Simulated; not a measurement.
The guess for MgZn₃Se₃S was proposed by analogy with related compounds (P3m1, No. 156). Its size is a guess.

```yaml
crystal:
  lattice:
    - [3.96000, 0.00000, 0.00000]
    - [-1.98000, 3.42946, 0.00000]
    - [0.00000, 0.00000, 12.94000]
  atoms:
    - { symbol: Mg, position: [0.66667, 0.33333, 0.25000] }
    - { symbol: Zn, position: [0.66667, 0.33333, 0.75000] }
    - { symbol: Zn, position: [0.33333, 0.66667, 0.00000] }
    - { symbol: Zn, position: [0.33333, 0.66667, 0.50000] }
    - { symbol: Se, position: [0.33333, 0.66667, 0.68750] }
    - { symbol: Se, position: [0.66667, 0.33333, 0.93750] }
    - { symbol: Se, position: [0.66667, 0.33333, 0.43750] }
    - { symbol: S, position: [0.33333, 0.66667, 0.18750] }
```

Method: DFT PBE, scalar-relativistic, plane waves, PAW. Cutoff 420 eV, Gaussian smearing, Γ-centred meshes. Cell and atoms relax first on a coarse mesh, the cell is then made exact in the group found at 0.06 to 0.08 Å, and last on a converged mesh; the steps can't lower the symmetry of their start. No spin polarisation.

A guess keeps its type if space group and coordination stay and the shape of the cell changes little (axis ratios within about 15 %, angles within 6°); the volume may change.

Question: Does this structure survive the relaxation?

Answer: It keeps its type. The symmetry stays P3m1 (No. 156). The volume per atom grows by 6.9 %, from 22.0 to 23.5 Å³. The shortest distance goes from 2.43 Å (Mg–S, Mg–Se and Zn–S) to 2.36 Å (Zn–S). The ratio c/a of the conventional cell changes by a factor of 1.00. Counting neighbours within 15 % of an atom's shortest distance, the start has Mg 4, S 4, Se 4, Zn 4 and the end Mg 4, S 4, Se 4, Zn 4.

Formation energies are uncorrected and refer to the elements' standard structures at the same level.

Question: At what energy does it end?

Answer: −0.885 eV/atom. A negative formation energy is needed for stability but isn't enough: competing phases decide.

The last run used a 12×12×2 mesh (in the run's order of axes) for its 8-atom cell and Gaussian smearing of 0.02 eV. The reference forms of S and Se are held partly by dispersion forces, which this level lacks. A later test with randomly moved atoms came back to the same energy, though modes that don't fit the test's cell weren't probed.

Run times: of two of the runs behind this (PBE cell relaxation; inputs of 8 atoms), the shorter took 24 s of wall time and the longer 2.6 min, on one thread of Intel Xeon at 2.7 GHz. Launch command: `dft run input.yaml --threads 1 --pin off --max-ram 2560MiB --backend cpu --events-out ev --progress --plain --runs-dir out`. The hosts were shared, and the program was a development build.
